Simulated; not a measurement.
Method: DFT PBE, scalar-relativistic, plane waves, PAW. All cells share a 420 eV cutoff and Γ-centred k meshes spaced at most about 0.3 Å⁻¹ (about 0.25 or finer for metals, 2π included). Spin is collinear in cells that carry moments; the others ran without spin or lost their moments.

Each guess is relaxed in cell and atoms at zero pressure, on a coarse mesh first where it starts far from rest and then on a converged one. The steps can't lower the symmetry of the start, but it can rise. Energies are static (0 K, no zero-point motion).

Two unrelaxed guesses for B2N3O:

Guess 1.

```xyz
6
Lattice="4.0678 0.0000 0.0000 0.0000 4.0678 0.0000 0.0000 0.0000 3.5715" Properties=species:S:1:pos:R:3 pbc="T T T"
B     2.0339    0.0000    1.7857
B     0.0000    2.0339    1.7857
N     2.0339    0.0000    0.0000
N     0.0000    2.0339    0.0000
N     2.0339    2.0339    0.0000
O     0.0000    0.0000    1.7857
```

Guess 2.

```xyz
6
Lattice="3.1297 0.0000 0.0000 0.0000 3.1297 0.0000 0.0000 0.0000 5.7427" Properties=species:S:1:pos:R:3 pbc="T T T"
B     0.0000    0.0000    2.0678
B     0.0000    0.0000    3.6749
N     0.0000    1.5649    4.6402
N     1.5649    0.0000    1.1025
N     0.0000    0.0000    0.0000
O     1.5649    1.5649    0.0000
```

Task: Where do they end, and which end is lower?

Result: Guess 2 ends lower, by 0.40 eV/atom. Guess 1: P4/mmm at 9.8 Å³/atom → P4/mmm at 8.6 Å³/atom; Guess 2: P-4m2 at 9.4 Å³/atom → P-4m2 at 12.1 Å³/atom. Counting B or N atoms around O (for each partner element, those within 1.25 times its shortest distance or 1.15 times the sum of covalent radii, where it is the nearest in units of that sum or under 1.3; the shortest distance is added where it is long for a bond), the end of guess 1 has O 4 from 2.2 Å and the end of guess 2 has O 4 from 1.9 Å. End of guess 1. Conventional cell: a = 4.374 Å, c = 2.709 Å. B has 2 N at 1.35 Å, 2 O at 2.19 Å and 4 N at 2.57 Å; N on a site of symmetry mmm has 2 B at 1.35 Å, 2 N at 2.19 Å and 4 O at 2.57 Å; O is surrounded by 4 B at 2.19 Å, 8 N at 2.57 Å and 2 O at 2.71 Å (long contacts); 1 more site not described. End of guess 2. Conventional cell: a = 2.630 Å, c = 10.516 Å. B is surrounded by 2 N at 1.32 Å; around N on a site of symmetry 2mm lie 2 B at 1.32 Å; around O lie 4 N at 1.86 Å; 1 more site not described.

Ends held by symmetry can be saddle points. Neither end is the lowest form computed: that has space group R-3m (No. 166) and lies 0.59 eV/atom below the better end. Even the lowest of the cells shown lies +0.73 eV/atom against the elements. Weakly bound directions are ill-defined at this level, which has no dispersion term (P-4m2, P4/mmm), and this can change margins and order among such cells. Another magnetic order may lie lower. Some candidate types were left out of the draw beforehand, so a known form may be missing.
